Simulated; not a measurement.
# Relaxing CuO2

Computed with DFT r2SCAN, scalar-relativistic, plane waves, PAW. Cutoff 500 eV, Γ-centred k mesh, Gaussian smearing, collinear spin, first started from parallel moments.

CuO2 was placed on the tetragonal zirconia structure type (P4_2/nmc, No. 137), with Cu in place of Zr, at a guessed volume.

```xyz
6
Lattice="3.6651 0.0000 0.0000 0.0000 3.6651 0.0000 0.0000 0.0000 5.2764" Properties=species:S:1:pos:R:3 pbc="T T T"
Cu    0.0000    0.0000    0.0000
Cu    1.8326    1.8326    2.6382
O     0.0000    1.8326    1.0711
O     0.0000    1.8326    3.7093
O     1.8326    0.0000    1.5671
O     1.8326    0.0000    4.2053
```

Steps on the 6×6×4 mesh (6 atoms). 6 of 6 steps are shown, and the free energy counts from the last. Trial steps that were taken back and renewals of the plane-wave basis can be among the rows.

| step | ΔF (meV/atom) | V (Å³/atom) | P (GPa) | largest force component (eV/Å) |
| --- | --- | --- | --- | --- |
| 1 | 201.8 | 11.81 | -21.51 | 0.272 |
| 2 | 46.4 | 10.38 | -12.28 | 0.059 |
| 3 | 10.9 | 9.14 | 6.14 | 0.163 |
| 4 | -1.9 | 9.38 | -0.45 | 0.021 |
| 5 | -2.2 | 9.35 | -0.03 | 0.002 |
| 6 | 0.0 | 9.35 | 0.01 | 0.003 |

The cell was then made exact in the group found at 0.06 Å. A final relaxation ran on a 16×16×16 mesh. The relaxed crystal, Fm-3m (No. 225):

```cif
data_structure
_symmetry_space_group_name_H-M 'Fm-3m'
_symmetry_Int_Tables_number 225
_cell_length_a 4.8233
_cell_length_b 4.8233
_cell_length_c 4.8233
_cell_angle_alpha 90.000
_cell_angle_beta 90.000
_cell_angle_gamma 90.000
_cell_volume 112.21
loop_
_atom_site_label
_atom_site_type_symbol
_atom_site_symmetry_multiplicity
_atom_site_Wyckoff_symbol
_atom_site_fract_x
_atom_site_fract_y
_atom_site_fract_z
_atom_site_occupancy
Cu1 Cu 4 a 0.00000 0.00000 0.00000 1
O1 O 8 c 0.25000 0.25000 0.75000 1
```

| Quantity | Value |
| --- | --- |
| Volume per atom | 9.35 Å³ |
| Density | 5.66 g/cm³ |
| Energy over the elements | 0.03 eV/atom |
| Gap on the 16×16×16 mesh | 0 eV (a metal) |
| Net moment per atom | 1.00 μB |
| Largest site moment | 1.03 μB |

Energies over the elements count from the elements' standard structures at the same level (O₂ as a molecule), with no empirical corrections.

The final run used a 16×16×16 mesh on its 3-atom cell and 0.10 eV smearing. For metals, differences of a few meV/atom aren't resolved. The magnetic state reached may not be the lowest.

Symmetry constrained the relaxation, so the result can be a saddle point.

Cost: 3 runs of about 6.6 core-minutes in all, on Arm Neoverse V1 (shared hosts).